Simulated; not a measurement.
The elements of this relaxed trial crystal are hidden behind letters.

```
lattice vectors (Å)
   4.5080    0.0000    0.0000
   0.0000    4.5080    0.0000
   0.0000    0.0000    9.8910
fractional positions
X 0.5000 0.5000 0.0000
X 0.0000 0.0000 0.0000
X 0.0000 0.0000 0.5000
X 0.5000 0.5000 0.5000
Z 0.5000 0.0000 0.8099
Z 0.0000 0.5000 0.1901
```

The calculation used DFT PBE, scalar-relativistic, plane waves, PAW. Cutoff 420 eV, Γ-centred 8×8×4 mesh (6-atom cell), Gaussian smearing of 0.10 eV, no spin polarisation.

```
Space group                              : P4/nmm (No. 129)
Conventional cell                        : a = 4.508 Å, c = 9.891 Å
Volume per atom                          : 33.50 Å³
Density                                  : 5.82 g/cm³
Formation energy                         : −0.11 eV/atom
Gap on the 8×8×4 mesh of the 6-atom cell : 0 eV (a metal)
```

Energies are uncorrected and count from the elements' standard states at the same level.

Problem. X is a d-block element of period 5 and Z is a p-block element of period 5. Which elements are they?

Solution. X = Cd, Z = Te, so the formula is Cd2Te. Density times volume gives a mean mass of 5.82 × 33.50/1.6605 = 117.4 u per atom, and this set has 117.5 u. Around Cd on its first site lie 4 Te at 2.94 Å and 4 Cd at 3.19 Å; Cd on its second site has 4 Cd at 3.19 Å and 4 Te at 3.80 Å; around Te lie 4 Cd at 2.94 Å. Other sets within the hints have nearly the same mass, so mass alone doesn't settle it; this one was computed.

Spin–orbit coupling, which can matter for Te, is left out. A structure relaxed within its symmetry needn't be a true minimum. Another cell of the same search, in P-3m1, lies 19 meV/atom lower, so this cell isn't the stable form at this level.

Run times: 3 of the runs behind this (PBE cell relaxation; inputs of 3 to 6 atoms) took 72 s to 2.8 min of wall time each, on one thread of Intel Xeon at 2.7 GHz. Launch command: `dft run input.yaml --threads 1 --pin off --max-ram 2560MiB --backend cpu --events-out ev --progress --plain --runs-dir out`. The hosts were shared with other jobs. The program was a development build.
